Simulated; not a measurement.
Method: DFT PBE, scalar-relativistic, plane waves, PAW. All cells share a 420 eV cutoff and Γ-centred k meshes spaced at most about 0.3 Å⁻¹ (about 0.25 or finer for metals, 2π included). No spin polarisation.

These are static total energies at zero pressure.

Compare these two cells of Hf₂Ge₃, each relaxed at this level.

A.

```
CELL_PARAMETERS angstrom
5.88467 0.00000 0.00000
-2.94234 5.09628 0.00000
0.00000 0.00000 4.25386
ATOMIC_POSITIONS crystal
Hf 0.33333 0.66667 0.50000
Hf 0.66667 0.33333 0.50000
Ge 0.50000 0.50000 0.00000
Ge 0.50000 0.00000 0.00000
Ge 0.00000 0.50000 0.00000
```

B.

```
CELL_PARAMETERS angstrom
4.70213 0.00000 0.00000
-2.35106 4.07216 0.00000
0.00000 0.00000 5.56728
ATOMIC_POSITIONS crystal
Hf 0.33333 0.66667 0.12414
Hf 0.66667 0.33333 0.87586
Ge 0.00000 0.00000 0.00000
Ge 0.33333 0.66667 0.61789
Ge 0.66667 0.33333 0.38211
```

**Question.** Which would you expect to be lower, and how large is the difference?

**Answer.** A is lower, by 37 meV/atom. A has space group P6/mmm (No. 191), 25.5 Å³/atom and no gap on its mesh; B has space group P-3m1 (No. 164), 21.3 Å³/atom and no gap. Counting Ge atoms around Hf (those within 1.25 times the shortest such distance or 1.15 times the sum of covalent radii), A has Hf 6 and B has Hf 8. The lower one is the more open, so pressure narrows the difference. In A, Hf is surrounded by 6 Ge at 2.72 Å and 3 Hf at 3.40 Å; Ge is surrounded by 4 Hf at 2.72 Å and 4 Ge at 2.94 Å. In B, Hf is surrounded by 5 Ge at 2.75–2.82 Å, 3 Hf at 3.05 Å and 3 Ge at 3.07 Å; around Ge on a site of symmetry -3m lie 6 Hf at 2.80 Å and 6 Ge at 3.45 Å; around Ge on a site of symmetry 3m lie 2 Hf at 2.75–2.82 Å, 3 Ge at 3.02 Å, 3 Hf at 3.07 Å and 3 Ge at 3.45 Å. Both come from invented guesses.

Spin–orbit coupling, which can matter for Hf, is left out. Cells relaxed within their symmetry can be saddle points.
